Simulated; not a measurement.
Input

```yaml
crystal:
  lattice:
    - [4.0217849096, -2.6618773953, 0.0]
    - [4.0217849096, 2.6618773953, 0.0]
    - [0.0, 0.0, 9.3347422059]
  atoms:
    - { symbol: Cl, position: [0.9042803312, 0.0957196688, 0.0931923605] }
    - { symbol: Cl, position: [0.5957196688, 0.4042803312, 0.5931923605] }
    - { symbol: Cl, position: [0.0957196688, 0.9042803312, 0.9068076395] }
    - { symbol: Cl, position: [0.4042803312, 0.5957196688, 0.4068076395] }
hamiltonian:
  xc: rpbe
  pseudopotentials:
    kind: paw
    paw:
      Cl: "pseudopotentials/Cl.paw"
basis:
  ecutwfc: 420
  fft_grid_basis: typed
kpoints:
  mp_grid: { grid: [6, 6, 3], shift: [0, 0, 0] }
magnetization:
  spin_polarized: false
scf:
  occupations: { method: fermi_dirac, width: 0.05 }
  lower_state_search: "off"
output:
  stress: true
  write_density: true
  write_potential: true
  elf: true
  volumetric_format: npy
```

and its output:

```
Engine: dft, aarch64-unknown-linux-gnu
Pseudopotentials: kind: paw
Pseudopotential: Cl, paw, valence charge 7, recommended cutoff 420 eV (normal) 
Functional definition: RPBE
  parameter kappa = 0.804
  parameter beta = 0.06672455060314922
  exchange = rpbe_x(kappa = kappa, mu = beta*pi^2/3)
  correlation = pbe_c(beta = beta)
Crystal: 4 atoms, lattice volume = 199.866 Å³
Basis set: ecut = 420 eV, 3895 PW (Γ)
Bands: 18, of which v1, the nominal top of the filled ones, is band 14 counted from 1 (13 counted from 0)
Symmetry: 8 space group operations
Space group: Cmce (ITA 64), of the structure as read, at distance tolerance 5.8e-5 Å
k-points: 26 of 108
Non-local potential: Cl, projectors of the file, l = 0: 2, l = 1: 2, l = 2: 2
PAW form: soft (Blöchl's): semilocal exchange-correlation on the pseudo side does not see the compensation charge
PAW frozen core: Cl, regenerated for the run's functional, and the local potential with it (the file was generated under x = pbe(κ = 0.804, μ = 0.2195149727645171), c = pbe(β = 0.06672455060314922))
PAW one-centre angular grid: Cl, 110 points (default); XC on 64 Gauss nodes
Initial density: superposition of atomic densities (neutral atoms: chi_scale 0, normalization atom), corrected by the library's trained network
Initial wavefunctions: pseudopotential atomic-orbital guess
Functional: x = rpbe, c = pbe(β = 0.06672455060314922)
SCF iter   1: F=—  HF=-4333.348627 eV  |F-HF|=—  |Δ(HF+E_count)|=         —  Δρ=1.90e-3  dr2=3.00e-3  ethr=1.77e-3  ⟨swp⟩=6.4  Hψ=2657  notcnv=0
SCF iter   2: F=—  HF=-4333.348112 eV  |F-HF|=—  |Δ(HF+E_count)|=   5.15e-4  Δρ=9.40e-4  dr2=6.76e-4  ethr=1.07e-5  ⟨swp⟩=2.0  Hψ=1039  notcnv=0
SCF iter   3: F=—  HF=-4333.348082 eV  |F-HF|=—  |Δ(HF+E_count)|=   3.03e-5  Δρ=1.35e-4  dr2=2.26e-5  ethr=2.41e-6  ⟨swp⟩=2.3  Hψ=820  notcnv=0
SCF iter   4: F=—  HF=-4333.348087 eV  |F-HF|=—  |Δ(HF+E_count)|=   5.56e-6  Δρ=2.36e-5  dr2=1.31e-6  ethr=8.07e-8  ⟨swp⟩=3.0  Hψ=1001  notcnv=0
SCF iter   5: F=—  HF=-4333.348087 eV  |F-HF|=—  |Δ(HF+E_count)|=   5.76e-7  Δρ=8.95e-6  dr2=1.09e-7  ethr=4.67e-9  ⟨swp⟩=2.0  Hψ=728  notcnv=0
SCF iter   6: F=-4333.348087 eV  HF=-4333.348087 eV  |F-HF|=7.17e-9  |Δ(HF+E_count)|=   1.39e-7  Δρ=1.91e-6  dr2=6.84e-9  ethr=3.57e-10  ⟨swp⟩=9.7  Hψ=3305  notcnv=0
SCF 1 converged in 6 iterations: F = -4333.348087 eV  dr2 = 6.84e-9
SCF converged after 6 iterations
Free energy (F): -4333.348087 eV
Harris-Foulkes:  -4333.348087 eV  (|F-HF|=7.17e-9)
Internal energy: -4333.348087 eV  (E = F + TS)
E sigma→0 (E₀):  -4333.348087 eV
Fermi energy:    -1.515623 eV
--- Per-component energies (eV) ---
  E_band       = -234.758858
  E_kinetic    = 637.311683
  E_local      = -1597.857952  (includes V_loc(G=0)·N_el)
  E_nonlocal   = 112.029253
  E_hartree    = 540.273529
  E_xc         = -425.806894
  E_vxc        = -482.393648  (∫ρ·V_xc dr)
  E_paw        = -2649.204785  (= ΣΔE_a)
  E_vpaw       = 15.604116  (= ΣTr[D̂ρ^β])
  E_aug_tail   = 0.000356  (compensation charges beyond the density's cutoff)
  E_ewald      = -949.925571
  E_core_change = -0.167706  (= ΣΔE_core)
  E_smearing   = -0.000000  (= −TS)
  E_closure    = 0.000000  (closes the sum)
  Σ components = -4333.348087   (vs F -4333.348087, Δ=0.00e0)
--- Stress (GPa, compression-positive) ---
        0.022777       0.000000       0.000000
        0.000000      -0.000136       0.000000
        0.000000       0.000000      -0.024751
  P = ⅓ Tr σ = -0.0007 GPa (-0.007 kbar)
--- Band table (eV; the first three rows and the last of 26) ---
  k-point 0: bands = ["-19.0877", "-19.0523", "-15.0635", "-14.9518", "-7.6896", "-7.4299", "-5.4779", "-5.4494", "-5.3903", "-5.3671", "-3.1400", "-2.9485", "-2.9400", "-2.9161", "-0.2472", "0.1773", "3.1101", "4.1347"]
  k-point 1: bands = ["-19.0790", "-19.0613", "-15.0358", "-14.9799", "-7.6283", "-7.4989", "-5.4623", "-5.4471", "-5.3846", "-5.3730", "-3.1019", "-3.0056", "-2.9340", "-2.9221", "-0.1610", "0.0478", "3.3767", "3.8863"]
  k-point 2: bands = ["-19.0822", "-19.0515", "-15.0566", "-14.9601", "-7.6747", "-7.4470", "-5.5186", "-5.4913", "-5.4142", "-5.3973", "-3.1083", "-2.9597", "-2.9395", "-2.9322", "-0.2175", "0.1580", "3.4162", "4.3985"]
  k-point 25: bands = ["-19.0612", "-19.0461", "-15.0240", "-14.9775", "-7.6028", "-7.5036", "-5.7090", "-5.6384", "-5.5329", "-5.5010", "-3.1301", "-3.0930", "-3.0108", "-2.9567", "-0.0864", "0.0422", "5.4971", "5.5347"]
```

Time and hardware: the RPBE equation of state behind this (4 atoms in its input) took 2.8 s on 2 threads of Arm Neoverse V1. The host was shared with other jobs. The program was a development build.
